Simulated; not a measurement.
input.yaml

```yaml
crystal:
  lattice:
    - [-2.5325416731, 2.0858476688, 1.8612269288]
    - [2.0858476688, -2.5325416731, 1.8612269288]
    - [4.7712453893, 4.7712453893, -2.6793478158]
  atoms:
    - { symbol: Ca, position: [0.9579646699, 0.0420353301, 1.0] }
    - { symbol: Ca, position: [0.7920353301, 0.2079646699, 0.5] }
hamiltonian:
  xc: r2scan
  pseudopotentials:
    kind: paw
    paw:
      Ca: "pseudopotentials/Ca.paw"
basis:
  ecutwfc: 500
  fft_grid_basis: typed
kpoints:
  mp_grid: { grid: [12, 12, 6], shift: [0, 0, 0] }
magnetization:
  spin_polarized: false
scf:
  occupations: { method: fermi_dirac, width: 0.1 }
  lower_state_search: "off"
output:
  stress: true
```

Output

```
Engine: dft, x86_64-unknown-linux-gnu
Pseudopotentials: kind: paw
Pseudopotential: Ca, paw, valence charge 10, recommended cutoff 500 eV (meta_gga) 
Functional definition: r2SCAN
  parameter k0 = 0.174
  parameter k1 = 0.065
  parameter a1 = 4.9479
  exchange = r2scan_x(k0 = k0, k1 = k1, a1 = a1)
  correlation = r2scan_c
Crystal: 2 atoms, lattice volume = 76.499 Å³
Basis set: ecut = 500 eV, 1967 PW (Γ), exchange–correlation on 120×120×216 points (64 copies of the dense FFT grid, shifted against one another)
Bands: 14, of which v1, the nominal top of the filled ones, is band 10 counted from 1 (9 counted from 0)
Symmetry: 4 space group operations
Space group: C2/c (ITA 15), of the structure as read, at distance tolerance 4.2e-5 Å
k-points: 242 of 864
Non-local potential: Ca, projectors of the file, l = 0: 3, l = 1: 2, l = 2: 2
PAW form: soft (Blöchl's): semilocal exchange-correlation on the pseudo side does not see the compensation charge
PAW frozen core: Ca, regenerated for the run's functional (the file was generated under x = pbe(κ = 0.804, μ = 0.2195149727645171), c = pbe(β = 0.06672455060314922))
PAW one-centre angular grid: Ca, 302 points (default); XC on 160 Gauss nodes
Initial density: superposition of atomic densities (neutral atoms: chi_scale 0, normalization atom), corrected by the library's trained network
Initial wavefunctions: pseudopotential atomic-orbital guess
Functional: x = r2scan, c = r2scan; τ floored in thin density (d = 2e-4 eV/Å³)
SCF iter   1: F=-3643.280701 eV  HF=-3643.241427 eV  |F-HF|=3.93e-2  |Δ(HF+E_count)|=         —  Δρ=4.83e-3  dr2=1.99e-2  dr2_τ=3.05e-3  ethr=1.77e-3  ⟨swp⟩=7.7  Hψ=51955  notcnv=0
automatic band count: the SCF goes on with 18 bands, as 14 were too few: the levels above may hold too much charge
SCF iter   2: F=-3643.287941 eV  HF=-3643.290148 eV  |F-HF|=2.21e-3  |Δ(HF+E_count)|=   4.87e-2  Δρ=2.71e-3  dr2=7.86e-3  dr2_τ=1.30e-4  ethr=9.93e-5  ⟨swp⟩=2.5  Hψ=11111  notcnv=0  defer=15
SCF iter   3: F=-3643.289393 eV  HF=-3643.289499 eV  |F-HF|=1.06e-4  |Δ(HF+E_count)|=   6.50e-4  Δρ=6.85e-4  dr2=7.45e-4  dr2_τ=3.68e-5  ethr=3.93e-5  ⟨swp⟩=3.0  Hψ=9092  notcnv=0  defer=15
SCF iter   4: F=-3643.289491 eV  HF=-3643.289487 eV  |F-HF|=3.76e-6  |Δ(HF+E_count)|=   1.15e-5  Δρ=1.42e-4  dr2=7.28e-6  dr2_τ=2.09e-6  ethr=3.72e-6  ⟨swp⟩=3.0  Hψ=7937  notcnv=0  defer=15
SCF iter   5: F=-3643.289494 eV  HF=-3643.289493 eV  |F-HF|=5.53e-7  |Δ(HF+E_count)|=   6.02e-6  Δρ=2.04e-5  dr2=2.56e-7  dr2_τ=5.40e-8  ethr=3.64e-8  ⟨swp⟩=2.0  Hψ=6789  notcnv=0  defer=15
SCF iter   6: F=-3643.289494 eV  HF=-3643.289494 eV  |F-HF|=6.98e-9  |Δ(HF+E_count)|=   6.06e-7  Δρ=4.18e-6  dr2=1.03e-8  dr2_τ=1.28e-9  ethr=5.00e-10  ⟨swp⟩=4.1  Hψ=12528  notcnv=0
SCF 1 converged in 6 iterations: F = -3643.289494 eV  dr2 = 1.03e-8
SCF converged after 6 iterations
Free energy (F): -3643.289494 eV
Harris-Foulkes:  -3643.289494 eV  (|F-HF|=6.98e-9)
Internal energy: -3643.211675 eV  (E = F + TS)
E sigma→0 (E₀):  -3643.250584 eV
Entropy (-TS):   -0.077819 eV (-38.910 meV/atom)
Fermi energy:    5.746400 eV
--- Per-component energies (eV) ---
  E_band       = -349.564826
  E_kinetic    = 552.572172
  E_local      = -1633.385707  (includes V_loc(G=0)·N_el)
  E_nonlocal   = 126.702268
  E_hartree    = 543.790035
  E_xc         = -270.616511
  E_vxc        = -383.689434  (∫ρ·V_xc dr)
  E_paw        = -1727.501530  (= ΣΔE_a)
  E_vpaw       = -122.488169  (= ΣTr[D̂ρ^β])
  E_aug_tail   = -0.000008  (compensation charges beyond the density's cutoff)
  E_vtau       = 23.145505  (kinetic-family band-sum trace: ∫τ·v_τ [+ j·A + Jᵃ·Aᵃ] dr)
  E_ewald      = -1234.331064
  E_core_change = -0.441331  (= ΣΔE_core)
  E_smearing   = -0.077819  (= −TS)
  E_closure    = 0.000000  (closes the sum)
  Σ components = -3643.289494   (vs F -3643.289494, Δ=0.00e0)
--- Stress (GPa, compression-positive) ---
        2.814156       0.105766       0.024350
        0.105766       2.814156       0.024350
        0.024350       0.024350       2.693626
  P = ⅓ Tr σ = 2.7740 GPa (27.740 kbar)
```

Launched by

```sh
dft run input.yaml --threads 1 --pin off --max-ram 3584MiB --backend cpu --events-out ev --progress --plain --runs-dir out
```

On 1 thread of Intel(R) Xeon(R) Platinum 8259CL CPU @ 2.50GHz (Skylake/Cascade Lake) (shared host) this took about 60 s of wall time and 60 s of CPU time.
